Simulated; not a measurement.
# YbAs: single point, PBE +U (Yb: 6.0 eV), ferromagnetic start (computed with an electronic-structure code, plane waves, PAW)

```cif
data_structure
_symmetry_space_group_name_H-M 'Fm-3m'
_symmetry_Int_Tables_number 225
_cell_length_a 5.6980
_cell_length_b 5.6980
_cell_length_c 5.6980
_cell_angle_alpha 90.000
_cell_angle_beta 90.000
_cell_angle_gamma 90.000
_cell_volume 185.00
loop_
_atom_site_label
_atom_site_type_symbol
_atom_site_symmetry_multiplicity
_atom_site_Wyckoff_symbol
_atom_site_fract_x
_atom_site_fract_y
_atom_site_fract_z
_atom_site_occupancy
Yb1 Yb 4 b 0.50000 0.00000 0.00000 1
As1 As 4 a 0.00000 0.00000 0.00000 1
```

Launched as:

```bash
dft run input.yaml --threads 4 --pin off --max-ram 6144MiB --backend cpu --events-out ev --progress --plain --runs-dir out
```

Input file:

```yaml
crystal:
  lattice:
    - [0.0, 2.8490013943, 2.8490013943]
    - [2.8490013943, 0.0, 2.8490013943]
    - [2.8490013943, 2.8490013943, 0.0]
  atoms:
    - { symbol: Yb, position: [0.5, 0.5, 0.5], spin: 1.0 }
    - { symbol: As, position: [0.0, 0.0, 0.0] }
basis:
  ecutwfc: 420
  ecutrho_ratio: 4
kpoints:
  mp_grid: { grid: [8, 8, 8] }
hamiltonian:
  xc: pbe
  hubbard: { sites: [{ species: Yb, l: f, u_eff: 6.0 }] }
scf:
  occupations: { method: gaussian, width: 0.05 }
  lower_state_search: "off"
output:
  forces: true
  stress: true
  eigenvalues: true
  populations: true
  hubbard: { sites: [{ species: Yb, l: f }] }
magnetization:
  spin_polarized: true
checkpoint:
  read: start.run
  write: ck
  compress: false
  write_wavefunctions: false
  write_every: 100000
```

start.run holds the converged state of an earlier run of the same cell (PBE +U (Yb: 6.0 eV), ferromagnetic start, 4×4×4 mesh).

Output (shortened):

```
Yb: projections on atomic orbitals take those of the free atom [Kr 4d10] 4f14 5s2 5p6 5d0 6s2, of charge +0.00 (hamiltonian.pseudopotentials.projection_atoms); the dataset's partial waves leave at most 1.5e-4 of an orbital's norm unspanned inside its sphere
As: projections on atomic orbitals take those of the free atom [Ar] 3d10 4s2 4p3, of charge +0.00 (hamiltonian.pseudopotentials.projection_atoms); the dataset's partial waves leave at most 1.7e-6 of an orbital's norm unspanned inside its sphere
Engine: dft, aarch64-unknown-linux-gnu
Crystal: 2 atoms, lattice volume = 46.250 Å³
Basis set: ecut = 420 eV, 893 PW (Γ), exchange–correlation on 54×54×54 points (8 copies of the dense FFT grid, shifted against one another)
Symmetry: 48 space group operations
Space group: Fm-3m (ITA 225), of the structure as read, at distance tolerance 3.6e-5 Å
[…]
Spin contamination: 0.0000 ħ² per cell (⟨S²⟩ above its minimum at these occupations)
Per-site moments (μB) at R_I (Å): [(2.8566458881154014e-6, 1.17521307514875), (7.991296136390827e-6, 1.17521307514875)]
Free energy (F): -18652.476713 eV
Harris-Foulkes:  -18652.476713 eV  (|F-HF|=1.99e-8)
Internal energy: -18652.473212 eV  (E = F + TS)
E sigma→0 (E₀):  -18652.474963 eV
Entropy (-TS):   -0.003502 eV (-1.751 meV/atom)
Fermi energy:    11.899815 eV
--- Forces (eV/Å), atoms counted from 1 ---
  atom   1  Yb     0.00000000     0.00000000    -0.00000000
  atom   2  As    -0.00000000     0.00000000     0.00000000
--- Stress (GPa, compression-positive) ---
        6.579928       0.000000      -0.000000
       -0.000000       6.579928      -0.000000
       -0.000000      -0.000000       6.579928
  P = ⅓ Tr σ = 6.5799 GPa (65.799 kbar)
--- Löwdin populations: 2 sites ---
  site symbol       q [e]    m [muB]
     0     Yb     24.0444     0.0000
     1     As     14.9287     0.0000
  spilling = 0.000690 (of n_electrons = 39.000000)
--- Occupation matrices: 1 shell (run DFT+U table (all-electron-ortho-atomic); ε = 8.23e-4) ---
  Yb0 f_4F: site group Oh (m-3m)
  Yb0 f_4F up     Tr n = 6.9043  λ = 0.976 0.976 0.976 0.993 0.993 0.993 0.998  [3× z3 0.33 (T1u 1.00) T1u(1.00) | 3× z(x2-y2) 0.33 (T2u 1.00) T2u(1.00) | xyz 1.00 (A2u 1.00) A2u(1.00)]
  Yb0 f_4F dn     Tr n = 6.9043  λ = 0.976 0.976 0.976 0.993 0.993 0.993 0.998  [3× z3 0.33 (T1u 1.00) T1u(1.00) | 3× z(x2-y2) 0.33 (T2u 1.00) T2u(1.00) | xyz 1.00 (A2u 1.00) A2u(1.00)]
  Tr n, λ and their labels are of the run-group-symmetrised matrices; stabiliser: 96 of 96 elements of G0×{1,Θ} (closed), max defect 1.1e-6 at τ = 1.7e-4
```

In short: gap on the mesh zero (metallic on this mesh); pressure 6.6 GPa.

Time: 2.6 s on 4 threads of Arm Neoverse V2, with other jobs on the host, peak memory 0.4 GiB, from a saved state.

Caveats: a U of this size tends to overlocalise the f shell of a metal, pnictide, chalcogenide or intermetallic, and against measured cells it swells many of them by about a tenth in volume; filled bands differ between k-points; not tested for a lower state; spin–orbit coupling is left out; starting moments were lost; state of the open shells carried from another run.
